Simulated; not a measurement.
AlAs (wurtzite): a single-point calculation (PBE). The cell was relaxed with r2SCAN and then strained (uniaxial +0.5 % along x, other directions held), with the atoms relaxed again with r2SCAN; k points keep the names of the unstrained zone.

Input (YAML):
```yaml
crystal:
  lattice:
    - [4.0270149184, 0.0, 0.0]
    - [-2.0135074592, 3.4701464883, 0.0]
    - [0.0, 0.0, 6.5841380062]
  atoms:
    - { symbol: Al, position: [0.3334465958, 0.6668931915, 6.86115e-05] }
    - { symbol: Al, position: [0.6665534042, 0.3331068085, 0.5000686115] }
    - { symbol: As, position: [0.3326690882, 0.6653381763, 0.3749313885] }
    - { symbol: As, position: [0.6673309118, 0.3346618237, 0.8749313885] }
kpoints:
  mp_grid: { grid: [12, 12, 4] }
  band_path:
    path:
      - [0.0, 0.0, 0.0]
      - [0.5, 0.0, 0.0]
      - [0.3333333333, 0.3333333333, 0.0]
      - [0.0, 0.0, 0.5]
      - [0.5, 0.0, 0.5]
      - [0.3333333333, 0.3333333333, 0.5]
      - [0.5, 0.0, 0.35]
    npoints: 1
hamiltonian:
  xc: pbe
scf:
  occupations: { method: fermi_dirac, width: 0.02 }
  n_extra_bands: 5
output:
  forces: true
  stress: true
  eigenvalues: true
```

Main lines of the log:
```
Pseudopotential: Al, paw, valence charge 3, recommended cutoff 420 eV (normal)
Pseudopotential: As, paw, valence charge 15, recommended cutoff 420 eV (normal)
Functional definition: PBE
Crystal: 4 atoms, lattice volume = 92.009 Å³
Basis set: ecut = 420 eV, 1787 PW (Γ)
Bands: 23, of which v1, the nominal top of the filled ones, is band 18 counted from 1 (17 counted from 0)
Symmetry: 4 space group operations
Space group: Cmc21 (ITA 36)
k-points: 129 of 576 (time reversal used)
SCF 1 converged in 6 iterations: F = -10789.200484 eV  dr2 = 4.91e-8
NSCF: frozen V_eff on 7 k-points
Free energy (F): -10789.200484 eV
Fermi energy:    7.169359 eV
--- Per-component energies (eV) ---
  E_band       = -537.652194
  E_kinetic    = 252.822514
  E_local      = -4252.991241
  E_nonlocal   = -1319.991618
  E_hartree    = 2271.904952
  E_xc         = -237.866181
  E_vxc        = -216.448898
  E_paw        = -4606.111864
  E_vpaw       = 455.144684
  E_ewald      = -2896.967059
--- Forces (eV/Å), atoms counted from 1 ---
  atom   1  Al      0.00000    -0.00130    -0.00164
  atom   2  Al      0.00000      0.00130    -0.00164
  atom   3  As      0.00000    -0.00209      0.00163
  atom   4  As      0.00000      0.00209      0.00163
--- Stress (GPa, compression-positive) ---
        1.173377       0.000000       0.000000
        0.000000       1.576895       0.000000
        0.000000       0.000000       1.706164
  P = ⅓ Tr σ = 1.4855 GPa (14.855 kbar)
```

Levels at the listed points, from bands.tsv (eV from the Fermi energy, bands near the gap, counted from 0):
```tsv
# k_distance	band_13	band_14	band_15	band_16	band_17	band_18	band_19	band_20	band_21
# fermi_ev = 7.169359
# [0, 0, 0] at k_distance = 0.000000
# [0.5, 0, 0] at k_distance = 0.901944
# [0.3333333333, 0.3333333333, 0] at k_distance = 1.423982
# [0, 0, 0.5] at k_distance = 2.571920
# [0.5, 0, 0.5] at k_distance = 3.473864
# [0.3333333333, 0.3333333333, 0.5] at k_distance = 3.995902
# [0.5, 0, 0.35] at k_distance = 4.537209
# levels_relative_to = fermi_ev
0.000	-1.854	-1.813	-0.971	-0.880	-0.850	0.877	1.102	3.086	3.128
0.902	-5.514	-4.374	-3.072	-2.900	-1.748	0.904	2.187	2.960	3.748
1.424	-5.676	-4.876	-3.466	-3.464	-3.287	1.361	4.955	4.956	5.363
2.572	-4.326	-1.421	-1.421	-1.385	-1.385	1.646	1.646	3.670	3.670
3.474	-6.372	-2.582	-2.582	-2.522	-2.522	1.095	1.095	2.276	2.276
3.996	-6.197	-4.248	-4.248	-2.151	-2.151	1.851	1.851	3.763	3.763
4.537	-6.119	-3.265	-2.790	-2.282	-2.212	0.873	1.220	2.684	2.759
```
In order the rows are Γ, M, K, A, L, H, (1/2, 0, 0.350).

The PBE gap is indirect, 1.70 eV (Γ to M (0, -1/2, 0)), below the direct gap of 1.73 eV at Γ. (Of the valleys that strain may split, one alone was solved off the mesh, so this is an upper bound.) The gap is the least over the mesh and the extra points. With the atoms held, the mean pressure is +1.49 GPa (compression positive).

The calculation is spin-unpolarised, and the structure need not be a phase that has been made.

Spin-orbit coupling is left out.

Run time: the PBE single point behind this (4 atoms in its input) took 15 s (wall time) on 2 threads (processor not recorded). The program was a development build.
